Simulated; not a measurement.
Two states of YHg2S4

```
CELL_PARAMETERS angstrom
6.04246 3.45706 -0.07066
-1.97022 3.38097 0.00264
1.97626 3.38943 6.51322
ATOMIC_POSITIONS crystal
S 0.27611 0.60750 0.77989
S 0.77646 0.10828 0.76797
S 0.20292 0.86107 0.26435
S 0.71205 0.37758 0.26117
Hg 0.46235 0.79994 0.40612
Hg 0.96448 0.29098 0.41248
Y 0.50018 0.50171 0.00422
```

Method: PBE; PAW, plane waves to 420 eV, 3×5×3 (shifted by 0.5, 0.5, 0 steps) mesh, gaussian occupations (width 0.028 eV), atoms fixed. The cell carries a charge of +1 e on a uniform background.

State A: S1 up (collinear spin). State B: no moments (no spin polarisation).

Task: Compare the two self-consistent states.

Result: State A is lower by 11.3 meV an atom at zero smearing.

```json
{"state": "A", "free energy (meV/atom)": "0.0", "largest moment in a small sphere (μB)": "0.63", "net moment (μB/cell)": "1.59", "gap on mesh (eV)": "metal", "pressure (GPa)": "n/a", "largest force (eV/Å)": "1.73"}
{"state": "B", "free energy (meV/atom)": "11.1", "largest moment in a small sphere (μB)": "0.00", "net moment (μB/cell)": "0.00", "gap on mesh (eV)": "metal", "pressure (GPa)": "n/a", "largest force (eV/Å)": "1.68"}
```

Origin: a cell with a point defect, so it need not be a known compound. Caveats: the k mesh is coarse if the cell is a metal; atoms or cell far from equilibrium; charged cell with a uniform background.

Timing: of two timed runs behind this (inputs of 7 atoms), the shorter took 14 s of wall time and the longer 26 s, on one thread (processor not recorded). The program was a development build.
